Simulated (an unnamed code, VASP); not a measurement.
Zr3H: VASP beside the unnamed code

INCAR

```
SYSTEM = Zr3H
ALGO = Normal
EDIFF = 1E-6
EDIFFG = -0.04
ENCUT = 600
GGA = PE
IBRION = 2
ISIF = 3
ISMEAR = 0
LASPH = .TRUE.
LCHARG = .FALSE.
LREAL = .FALSE.
LWAVE = .FALSE.
NELM = 60
NSW = 90
PREC = Accurate
SIGMA = 0.1
```

Contents of KPOINTS:

```
k-points
0
G
  6 6 6
  0 0 0
```

POSCAR

```
Zr3H
1.0
   -2.5078656700      2.5078656700      2.5078656700
    2.5078656700     -2.5078656700      2.5078656700
    2.5078656700      2.5078656700     -2.5078656700
Zr H
3 1
Direct
    0.0000000000      0.5000000000      0.5000000000
    0.5000000000      0.0000000000      0.5000000000
    0.5000000000      0.5000000000      0.0000000000
    0.0000000000      0.0000000000      0.0000000000
```

Input for the unnamed code:

```yaml
crystal:
  lattice:
    - [-2.50786567, 2.50786567, 2.50786567]
    - [2.50786567, -2.50786567, 2.50786567]
    - [2.50786567, 2.50786567, -2.50786567]
  atoms:
    - { symbol: Zr, position: [0.0, 0.5, 0.5] }
    - { symbol: Zr, position: [0.5, 0.0, 0.5] }
    - { symbol: Zr, position: [0.5, 0.5, 0.0] }
    - { symbol: H, position: [0.0, 0.0, 0.0] }
basis:
  ecutwfc: 420
kpoints:
  mp_grid: { grid: [6, 6, 6] }
hamiltonian:
  xc: pbe
scf:
  occupations: { method: gaussian, width: 0.1 }
  lower_state_search: "off"
output:
  forces: true
  stress: true
  eigenvalues: true
relax:
  adjacent_minimum: "off"
  f_tol: 0.04
  max_steps: 70
  cell: { stress_tol: 0.4 }
```

Alike in both runs: task relaxation of cell and atoms; functional PBE; k mesh 6 × 6 × 6; occupations gaussian, width 0.1 eV; no spin polarisation.

```csv
,VASP,unnamed code
version,VASP 6.6.1,unnamed code
potentials or method,"VASP PAW PBE potentials, release 64 (Zr_sv, H)","scalar-relativistic, plane waves, PAW"
plane-wave cutoff (eV),600,420
valence electrons in the cell,37,37
```

```tsv
	VASP	unnamed code	unnamed code less VASP
gap on the k mesh at the Fermi level, each at its own relaxed structure (eV)	none	none	-
relaxed volume (Å³/atom)	19.57	19.56	-0.007
relaxed cell length with the largest relative difference (Å)	4.668	4.667	-0.0006
energy change over the relaxation (meV/atom)	-231	-227	+4.3
```

A gap of «none» marks a metal or a gap that the smearing closes.

Caveats: the volume moved by over 15 % (VASP).

Run times:

|  | VASP | unnamed code |
| --- | --- | --- |
| wall time | not given | 14 s |
| run on | 1 core | 1 thread |
| processor | Intel Xeon Platinum 8488C (Sapphire Rapids) | Intel Xeon at 2.5 GHz (Skylake/Cascade Lake) |
| launch command | `mpirun -np 1 vasp_std > vasp.out` | `dft run input.yaml --threads 1 --pin off --max-ram 2560MiB --backend cpu --events-out ev --progress --plain --runs-dir out` |

Each time is that of a single run on a shared host, so it is rough. The unnamed code's time covers its whole relaxation, of 5 steps. The unnamed code was a development build.
